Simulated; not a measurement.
Input

```yaml
crystal:
  lattice:
    - [3.3268704348, 0.0, 0.0]
    - [0.0, 3.3268704348, 0.0]
    - [0.0, 0.0, 3.3268704348]
  atoms:
    - { symbol: La, position: [0.0, 0.0, 0.0] }
hamiltonian:
  xc: pbe
  pseudopotentials:
    kind: paw
    paw:
      La: "pseudopotentials/La.paw"
basis:
  ecutwfc: 420
  fft_grid_basis: typed
kpoints:
  mp_grid: { grid: [16, 16, 16], shift: [0, 0, 0] }
magnetization:
  spin_polarized: false
scf:
  occupations: { method: fermi_dirac, width: 0.1 }
```

Output

```
Engine: dft, x86_64-unknown-linux-gnu
Pseudopotentials: kind: paw
Pseudopotential: La, paw, valence charge 11, recommended cutoff 420 eV (normal) 
Functional definition: PBE
  parameter kappa = 0.804
  parameter beta = 0.06672455060314922
  exchange = pbe_x(kappa = kappa, mu = beta*pi^2/3)
  correlation = pbe_c(beta = beta)
Crystal: 1 atoms, lattice volume = 36.822 Å³
Basis set: ecut = 420 eV, 739 PW (Γ)
Bands: 10, of which v1, the nominal top of the filled ones, is band 6 counted from 1 (5 counted from 0)
Symmetry: 48 space group operations
Space group: Pm-3m (ITA 221), of the structure as read, at distance tolerance 3.3e-5 Å
k-points: 165 of 4096
Non-local potential: La, projectors of the file, l = 0: 3, l = 1: 2, l = 2: 2, l = 3: 3
PAW form: soft (Blöchl's): semilocal exchange-correlation on the pseudo side does not see the compensation charge
PAW one-centre angular grid: La, 590 points (default); XC on 64 Gauss nodes
Initial density: superposition of atomic densities (neutral atoms: chi_scale 0, normalization atom), corrected by the library's trained network
Initial wavefunctions: pseudopotential atomic-orbital guess
Functional: x = pbe(κ = 0.804, μ = 0.2195149727645171), c = pbe(β = 0.06672455060314922)
SCF iter   1: F=—  HF=-6249.625657 eV  |F-HF|=—  |Δ(HF+E_count)|=         —  Δρ=1.57e-3  dr2=6.55e-4  ethr=1.77e-3  ⟨swp⟩=3.8  Hψ=7735  notcnv=0
SCF iter   2: F=—  HF=-6249.625820 eV  |F-HF|=—  |Δ(HF+E_count)|=   1.63e-4  Δρ=1.02e-3  dr2=3.05e-4  ethr=5.95e-6  ⟨swp⟩=2.1  Hψ=3817  notcnv=0
SCF iter   3: F=—  HF=-6249.626066 eV  |F-HF|=—  |Δ(HF+E_count)|=   2.46e-4  Δρ=1.96e-4  dr2=7.51e-6  ethr=2.77e-6  ⟨swp⟩=2.1  Hψ=1893  notcnv=0
SCF iter   4: F=—  HF=-6249.626067 eV  |F-HF|=—  |Δ(HF+E_count)|=   6.71e-7  Δρ=8.14e-5  dr2=1.19e-6  ethr=6.83e-8  ⟨swp⟩=2.5  Hψ=2648  notcnv=0
SCF iter   5: F=—  HF=-6249.626067 eV  |F-HF|=—  |Δ(HF+E_count)|=   2.38e-7  Δρ=3.58e-5  dr2=2.68e-7  ethr=1.08e-8  ⟨swp⟩=2.1  Hψ=2659  notcnv=0
SCF iter   6: F=-6249.626067 eV  HF=-6249.626067 eV  |F-HF|=3.91e-9  |Δ(HF+E_count)|=   4.75e-8  Δρ=4.91e-6  dr2=3.00e-9  ethr=9.09e-10  ⟨swp⟩=2.6  Hψ=3508  notcnv=0
SCF 1 converged in 6 iterations: F = -6249.626067 eV  dr2 = 3.00e-9
SCF converged after 6 iterations
Free energy (F): -6249.626067 eV
Harris-Foulkes:  -6249.626067 eV  (|F-HF|=3.91e-9)
Internal energy: -6249.557562 eV  (E = F + TS)
E sigma→0 (E₀):  -6249.591815 eV
Entropy (-TS):   -0.068505 eV (-68.505 meV/atom)
Fermi energy:    10.987773 eV
--- Per-component energies (eV) ---
  E_band       = -46.503422
  E_kinetic    = 194.509522
  E_local      = -355.670776  (includes V_loc(G=0)·N_el)
  E_nonlocal   = 95.030462
  E_hartree    = 115.254740
  E_xc         = -139.577346
  E_vxc        = -147.972095  (∫ρ·V_xc dr)
  E_paw        = -5416.125813  (= ΣΔE_a)
  E_vpaw       = -62.910603  (= ΣTr[D̂ρ^β])
  E_aug_tail   = -0.000000  (compensation charges beyond the density's cutoff)
  E_ewald      = -742.978351
  E_smearing   = -0.068505  (= −TS)
  E_closure    = -0.000000  (closes the sum)
  Σ components = -6249.626067   (vs F -6249.626067, Δ=0.00e0)
```

The run behind this took 5 s of wall time on one thread (processor not recorded). The program was a development build.
